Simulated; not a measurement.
Method: DFT PBE, scalar-relativistic, plane waves, PAW, and for the lanthanide a 4f-in-core norm-conserving potential. Settings: cutoff 690 eV, Γ-centred meshes spaced at most about 0.3 Å⁻¹, and about 0.25 Å⁻¹ or finer for metals (2π included), Gaussian smearing. Cells run with spin keep no moment; the others have no spin polarisation.

These are static total energies at zero pressure.

Two relaxed structures of TmNbTe3:

A.

```xyz
5
Lattice="6.2146 0.0000 0.0000 -3.1073 5.3820 0.0000 0.0000 0.0000 5.3118" Properties=species:S:1:pos:R:3 pbc="T T T"
Tm    0.0000    0.0000    0.0000
Nb    0.0000    0.0000    2.6559
Te    3.1073    0.0000    2.6559
Te   -1.5536    2.6910    2.6559
Te    1.5536    2.6910    2.6559
```

B.

```xyz
5
Lattice="5.4192 0.0000 0.0000 0.0000 5.4192 0.0000 0.0000 0.0000 5.4192" Properties=species:S:1:pos:R:3 pbc="T T T"
Tm    0.0000    0.0000    0.0000
Nb    2.7096    2.7096    2.7096
Te    2.7096    2.7096    0.0000
Te    0.0000    2.7096    2.7096
Te    2.7096    0.0000    2.7096
```

Task: Which form is favoured at zero pressure, and by what margin per atom?

Result: B is lower, by 0.56 eV/atom. A has space group P6/mmm (No. 191), 35.5 Å³/atom and no gap on its mesh; B has the cubic perovskite type, space group Pm-3m (No. 221), 31.8 Å³/atom and no gap. Counting Te atoms around Nb and Tm (those within 1.25 times the shortest such distance or 1.15 times the sum of covalent radii, 1.27 where that leaves under three; the shortest distance is added where it exceeds 1.18 times the sum of covalent radii), A has Tm 12 from 4.1 Å, Nb 6 and B has Tm 12, Nb 6. The denser one is the lower, and pressure would at first widen the difference. In A, around Tm lie 2 Nb at 2.66 Å and 12 Te at 4.09 Å; around Nb lie 2 Tm at 2.66 Å and 6 Te at 3.11 Å; Te is surrounded by 4 Te at 3.11 Å and 2 Nb at 3.11 Å. In B, Tm has 12 Te at 3.83 Å; Nb is surrounded by 6 Te at 2.71 Å; around Te lie 2 Nb at 2.71 Å, 4 Tm at 3.83 Å and 8 Te at 3.83 Å. Both come from invented guesses.

These runs have no spin–orbit coupling, which can matter for Te. Cells relaxed within their symmetry can be saddle points.

The lanthanide is trivalent by construction, without f bands, f moments or other valences.
